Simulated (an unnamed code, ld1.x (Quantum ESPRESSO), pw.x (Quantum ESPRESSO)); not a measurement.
**From atom to crystal: PAW potential for zinc (Zn)**

```
Element                 : Zn
Generator               : ld1.x (Quantum ESPRESSO) 7.5
Type                    : PAW
Functional              : PBEsol
Relativity              : scalar-relativistic
Frozen core             : [Ne]
Valence charge          : 20
Reference configuration : 3s2 3p6 3d10 4s2 4p0
Partial waves           : 3s (bound): rcut 1.05, rcutus 1.20 bohr; 4s (bound): rcut 1.05, rcutus 1.20 bohr; 3p (bound): rcut 1.00, rcutus 1.20 bohr; 4p (bound, empty): rcut 1.00, rcutus 1.20 bohr; 3d (bound): rcut 1.30, rcutus 1.45 bohr; 3d channel at 0.3 Ry: rcut 1.30, rcutus 1.45 bohr
Local potential         : all-electron potential smoothed inside 0.95 bohr (lloc = -1)
Core correction         : Bessel-smoothed model core inside 1.15 bohr
Augmentation charge     : PSQ, inside the norm-conserving radii
```

Atomic tests: largest excitation error: -168 meV (all-electron minus pseudo) for 3s2 3p6 3d8 4s0 4p0, out of 7 test configurations; lowest eigenvalue of the overlap operator: -57.34 (p channel); it is negative, so in a basis up to 400 Ry S is not positive definite; density cutoff estimated by the generator: 334 Ry.

Crystal test: bcc Zn in pw.x 7.5, no spin, 15³ k-points, Fermi–Dirac smearing 0.01 Ry, cutoffs 135/900 Ry. The lattice is a test structure that the element need not adopt, and mesh and smearing are coarse.

pw.x input:

```
&control
  calculation='scf', prefix='x', pseudo_dir='./', outdir='./tmp', tstress=.true., disk_io='none'
/
&system
  ibrav=0, nat=1, ntyp=1, ecutwfc=135, ecutrho=900, nbnd=18,
  occupations='smearing', smearing='fd', degauss=0.01
/
&electrons
  conv_thr=1e-09, mixing_beta=0.4, electron_maxstep=70
/
ATOMIC_SPECIES
Zn 1.0 Zn.UPF
CELL_PARAMETERS angstrom
  -1.52391305 1.52391305 1.52391305
  1.52391305 -1.52391305 1.52391305
  1.52391305 1.52391305 -1.52391305
ATOMIC_POSITIONS crystal
Zn 0.0000 0.0000 0.0000
K_POINTS automatic
15 15 15 0 0 0
```

```bash
pw.x < Zn.scf.in > Zn.scf.out
```

How does the run end?

Failed (cdiaghg: S matrix not positive definite). The atomic test gives a lowest overlap eigenvalue of -57.34 in the p channel. The ghost test of this file was not conclusive. Its overlap operator is not positive definite. The log shows:

```
Message from routine setup:
     using ibrav=0 with symmetry is DISCOURAGED, use correct ibrav instead
     lattice parameter (alat)  =       4.9879  a.u.
     unit-cell volume          =      95.5294 (a.u.)^3
     number of electrons       =        20.00
     number of Kohn-Sham states=           18
     kinetic-energy cutoff     =     135.0000  Ry
     charge density cutoff     =     900.0000  Ry
     scf convergence threshold =      1.0E-09
     Exchange-correlation= SLA  PW   PSX  PSC
     number of k points=   120  Fermi-Dirac smearing, width (Ry)=  0.0100
     Error in routine cdiaghg (36):
     S matrix not positive definite
```
